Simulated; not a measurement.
## What DFT gives for ScB2

```
B Sc
1.0
     1.54005    2.66744    0.00000
    -1.54005    2.66744    0.00000
     0.00000    0.00000    3.86837
B Sc
2 1
Direct
  0.33330 0.33340 0.50000
  0.66660 0.66670 0.50000
  0.00000 0.00000 0.00000
```

Level: PBE, no spin polarisation; 420 eV; 9×9×7 Γ-centred mesh; gaussian occupations (width 0.0189 eV); the program, fixed geometry.

(1) Is the cell too large or too small?

(2) Metal or insulator?

(3) Is it stable against the elements?

(4) Give the Bader charges.

Origin: a known structure type with other elements, at an estimated volume, so it need not be a known compound.

Results:

(1) The pressure is -5.7 GPa (compression positive), so with the atoms held at these fractions the cell would first shrink. The principal stresses -28.1, 5.5, 5.5 GPa differ, so its shape would change too.

(2) It is a metal, with about 1.3 states/eV a cell as the mean within 0.25 eV of the Fermi level, mostly Sc d (64 %) and B p (31 %).

(3) -0.75 eV an atom against the elements' usual phases (free molecules for gases, crystals otherwise, with no correction for O₂ or N₂), so it is bound against them; other compounds may still compete. Relaxing would lower it.

(4) Bader charges in e: Sc +1.47, B -0.73. In the mean Sc gives up most and B takes most.

The run behind this (3 atoms in its input) took 13 s of wall time on one thread (processor not recorded). The program was a development build.
